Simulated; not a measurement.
Theory: DFT PBE, scalar-relativistic, plane waves, PAW. Settings: cutoff 420 eV, Γ-centred meshes spaced at most about 0.3 Å⁻¹, and about 0.25 Å⁻¹ or finer for metals (2π included), Gaussian smearing. Spin is collinear.

All energies are static (0 K, no zero-point motion).

Problem. Order these relaxed structures of Na3Ti2O by energy, lowest first, with the energy over the lowest of them.
A.
(parallel moments up to 0.5 μB)
```
CELL_PARAMETERS angstrom
2.75881 0.00000 0.00000
0.00000 2.75881 0.00000
0.00000 0.00000 14.89186
ATOMIC_POSITIONS crystal
Na 0.50000 0.50000 0.08674
Na 0.50000 0.50000 0.50000
Na 0.50000 0.50000 0.91326
Ti 0.00000 0.00000 0.30223
Ti 0.00000 0.00000 0.69777
O 0.00000 0.00000 0.00000
```

B.
(parallel moments up to 1.9 μB)
```
CELL_PARAMETERS angstrom
5.01579 0.00000 0.00000
-2.50789 4.34380 0.00000
0.00000 0.00000 6.03077
ATOMIC_POSITIONS crystal
Na 0.50000 0.00000 0.50000
Na 0.00000 0.50000 0.50000
Na 0.50000 0.50000 0.50000
Ti 0.33333 0.66667 0.00000
Ti 0.66667 0.33333 0.00000
O 0.00000 0.00000 0.00000
```

Solution. A (0 meV/atom), B (694 meV/atom). Forms: A P4/mmm; B P6/mmm. Counting Na or Ti atoms around O (for each partner element, those within 1.25 times its shortest distance or 1.15 times the sum of covalent radii, where it is the nearest in units of that sum or under 1.3; the shortest distance is added where it is long for a bond): A has O 8; B has O 6 from 2.9 Å. Both come from invented guesses. The lowest form computed isn't among them: it has space group P6/mmm (No. 191), 36.9 Å³/atom and lies 56 meV/atom below the best shown. Even the lowest of the cells shown lies +0.11 eV/atom against the elements.

The magnetic state reached may not be the lowest. Cells relaxed within their symmetry can be saddle points. Some candidate types were left out of the draw beforehand, so a known form may be missing.
